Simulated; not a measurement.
An input:

```yaml
crystal:
  lattice:
    - [1.7201913053, 0.9931529132, 4.843484623]
    - [-1.7201913053, 0.9931529132, 4.843484623]
    - [0.0, -1.9863058263, 4.843484623]
  atoms:
    - { symbol: As, position: [0.7883407894, 0.7883407894, 0.7883407894] }
    - { symbol: As, position: [0.2116592106, 0.2116592106, 0.2116592106] }
hamiltonian:
  xc: r2scan
  pseudopotentials:
    kind: paw
    paw:
      As: "pseudopotentials/As.paw"
basis:
  ecutwfc: 500
  fft_grid_basis: typed
kpoints:
  mp_grid: { grid: [17, 17, 17], shift: [0, 0, 0] }
magnetization:
  spin_polarized: false
scf:
  occupations: { method: fermi_dirac, width: 0.1 }
output:
  stress: true
```

and its output:

```
Engine: dft, x86_64-unknown-linux-gnu
Pseudopotentials: kind: paw
Pseudopotential: As, paw, valence charge 15, recommended cutoff 500 eV (meta_gga) 
Functional definition: r2SCAN
  parameter k0 = 0.174
  parameter k1 = 0.065
  parameter a1 = 4.9479
  exchange = r2scan_x(k0 = k0, k1 = k1, a1 = a1)
  correlation = r2scan_c
Crystal: 2 atoms, lattice volume = 49.648 Å³
Basis set: ecut = 500 eV, 1259 PW (Γ), exchange–correlation on 160×160×160 points (64 copies of the dense FFT grid, shifted against one another)
Bands: 19, of which v1, the nominal top of the filled ones, is band 15 counted from 1 (14 counted from 0)
Symmetry: 12 space group operations
Space group: R-3m (ITA 166), of the structure as read, at distance tolerance 3.7e-5 Å
k-points: 489 of 4913
Non-local potential: As, projectors of the file, l = 0: 2, l = 1: 2, l = 2: 3, l = 3: 1
PAW form: soft (Blöchl's): semilocal exchange-correlation on the pseudo side does not see the compensation charge
PAW frozen core: As, regenerated for the run's functional (the file was generated under x = pbe(κ = 0.804, μ = 0.2195149727645171), c = pbe(β = 0.06672455060314922))
PAW one-centre angular grid: As, 590 points (default); XC on 160 Gauss nodes
Initial density: superposition of atomic densities (neutral atoms: chi_scale 0, normalization atom), corrected by the library's trained network
Initial wavefunctions: pseudopotential atomic-orbital guess
Functional: x = r2scan, c = r2scan; τ floored in thin density (d = 2e-4 eV/Å³)
SCF iter   1: F=—  HF=-9728.980052 eV  |F-HF|=—  |Δ(HF+E_count)|=         —  Δρ=3.22e-3  dr2=4.59e-3  dr2_τ=6.28e-3  ethr=1.77e-3  ⟨swp⟩=5.3  Hψ=43966  notcnv=0
SCF iter   2: F=—  HF=-9728.992640 eV  |F-HF|=—  |Δ(HF+E_count)|=   1.26e-2  Δρ=1.67e-3  dr2=8.60e-4  dr2_τ=1.80e-5  ethr=1.53e-5  ⟨swp⟩=2.0  Hψ=22494  notcnv=0
SCF iter   3: F=—  HF=-9728.993010 eV  |F-HF|=—  |Δ(HF+E_count)|=   3.69e-4  Δρ=7.94e-4  dr2=1.79e-4  dr2_τ=3.24e-6  ethr=2.87e-6  ⟨swp⟩=2.7  Hψ=11664  notcnv=0
SCF iter   4: F=—  HF=-9728.993136 eV  |F-HF|=—  |Δ(HF+E_count)|=   1.26e-4  Δρ=8.77e-5  dr2=5.07e-6  dr2_τ=1.39e-7  ethr=5.95e-7  ⟨swp⟩=2.0  Hψ=11736  notcnv=0
SCF iter   5: F=—  HF=-9728.993135 eV  |F-HF|=—  |Δ(HF+E_count)|=   8.02e-7  Δρ=2.46e-5  dr2=1.51e-7  dr2_τ=5.94e-9  ethr=1.69e-8  ⟨swp⟩=3.0  Hψ=16774  notcnv=0
SCF iter   6: F=-9728.993135 eV  HF=-9728.993135 eV  |F-HF|=6.16e-9  |Δ(HF+E_count)|=   1.76e-7  Δρ=3.89e-6  dr2=3.23e-9  dr2_τ=1.51e-10  ethr=3.33e-10  ⟨swp⟩=4.2  Hψ=28515  notcnv=0
SCF 1 converged in 6 iterations: F = -9728.993135 eV  dr2 = 3.23e-9
SCF converged after 6 iterations
Free energy (F): -9728.993135 eV
Harris-Foulkes:  -9728.993135 eV  (|F-HF|=6.16e-9)
Internal energy: -9728.991447 eV  (E = F + TS)
E sigma→0 (E₀):  -9728.992291 eV
Entropy (-TS):   -0.001688 eV (-0.844 meV/atom)
Fermi energy:    8.722831 eV
--- Per-component energies (eV) ---
  E_band       = -550.983829
  E_kinetic    = 208.251784
  E_local      = -4165.781900  (includes V_loc(G=0)·N_el)
  E_nonlocal   = -1340.222948
  E_hartree    = 2233.064264
  E_xc         = -149.646923
  E_vxc        = -170.684176  (∫ρ·V_xc dr)
  E_paw        = -3694.215574  (= ΣΔE_a)
  E_vpaw       = 442.269028  (= ΣTr[D̂ρ^β])
  E_aug_tail   = -0.000012  (compensation charges beyond the density's cutoff)
  E_vtau       = 9.056696  (kinetic-family band-sum trace: ∫τ·v_τ [+ j·A + Jᵃ·Aᵃ] dr)
  E_ewald      = -2817.525323
  E_core_change = -2.914816  (= ΣΔE_core)
  E_smearing   = -0.001688  (= −TS)
  E_closure    = 0.000000  (closes the sum)
  Σ components = -9728.993135   (vs F -9728.993135, Δ=0.00e0)
--- Stress (GPa, compression-positive) ---
       10.147436      -0.000000      -0.000000
       -0.000000      10.147436      -0.000000
       -0.000000      -0.000000       7.375752
  P = ⅓ Tr σ = 9.2235 GPa (92.235 kbar)
```

Timing: the r2SCAN equation of state behind this (2 atoms in its input) needed 60 s (wall time) on one thread (processor not recorded). The program was a development build.
